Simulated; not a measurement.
Theory: DFT PBE, scalar-relativistic, plane waves, PAW. Settings: cutoff 420 eV, Γ-centred meshes spaced at most about 0.3 Å⁻¹, and about 0.25 Å⁻¹ or finer for metals (2π included), Gaussian smearing. No spin polarisation.

Temperature and zero-point effects are left out.

Compare these two cells of Si2Br3, each relaxed at this level.

A.

```cif
data_structure
_symmetry_space_group_name_H-M 'R-3c:H'
_symmetry_Int_Tables_number 167
_cell_length_a 7.4329
_cell_length_b 7.4329
_cell_length_c 17.3609
_cell_angle_alpha 90.000
_cell_angle_beta 90.000
_cell_angle_gamma 120.000
_cell_volume 830.66
loop_
_atom_site_label
_atom_site_type_symbol
_atom_site_symmetry_multiplicity
_atom_site_Wyckoff_symbol
_atom_site_fract_x
_atom_site_fract_y
_atom_site_fract_z
_atom_site_occupancy
Si1 Si 12 c 0.33333 0.66667 0.49025 1
Br1 Br 18 e 0.01115 0.33333 0.08333 1
```

B.

```cif
data_structure
_symmetry_space_group_name_H-M 'R-3m:H'
_symmetry_Int_Tables_number 166
_cell_length_a 4.2649
_cell_length_b 4.2649
_cell_length_c 29.5265
_cell_angle_alpha 90.000
_cell_angle_beta 90.000
_cell_angle_gamma 120.000
_cell_volume 465.11
loop_
_atom_site_label
_atom_site_type_symbol
_atom_site_symmetry_multiplicity
_atom_site_Wyckoff_symbol
_atom_site_fract_x
_atom_site_fract_y
_atom_site_fract_z
_atom_site_occupancy
Si1 Si 6 c 0.66667 0.33333 0.72299 1
Br1 Br 3 a 0.00000 0.00000 0.00000 1
Br2 Br 6 c 0.33333 0.66667 0.90079 1
```

**Question.** Which would you expect to be lower, and how large is the difference?

**Answer.** A is lower, by 65 meV/atom. A has the corundum type, space group R-3c (No. 167), 27.7 Å³/atom and no gap on its mesh; B has space group R-3m (No. 166), 31.0 Å³/atom and no gap. Counting Br atoms around Si (those within 1.25 times the shortest such distance or 1.15 times the sum of covalent radii, 1.27 where that leaves under three; the shortest distance is added where it exceeds 1.18 times the sum of covalent radii), A has Si 6 from 2.9 Å and B has Si 6 from 2.8 Å. Even the lower one lies +0.06 eV/atom against the reference forms of the elements (uncorrected), so neither is stable at this level. In A, around Si lie 1 Si at 2.55 Å and 6 Br at 2.86–2.92 Å; Br is surrounded by 4 Si at 2.86–2.92 Å. In B, Si is surrounded by 3 Br at 2.77 Å and 3 Br at 2.97 Å; Br on a site of symmetry -3m is surrounded by 6 Si at 2.97 Å; around Br on a site of symmetry 3m lie 3 Si at 2.77 Å. Both come from invented guesses.

Weakly bound directions are ill-defined at this level, which has no dispersion term (R-3m), and this can change margins and order among such cells. In R-3m an odd number of electrons in the primitive cell allows no gap without spin; a larger cell or a magnetic state could open one. Cells relaxed within their symmetry can be saddle points.
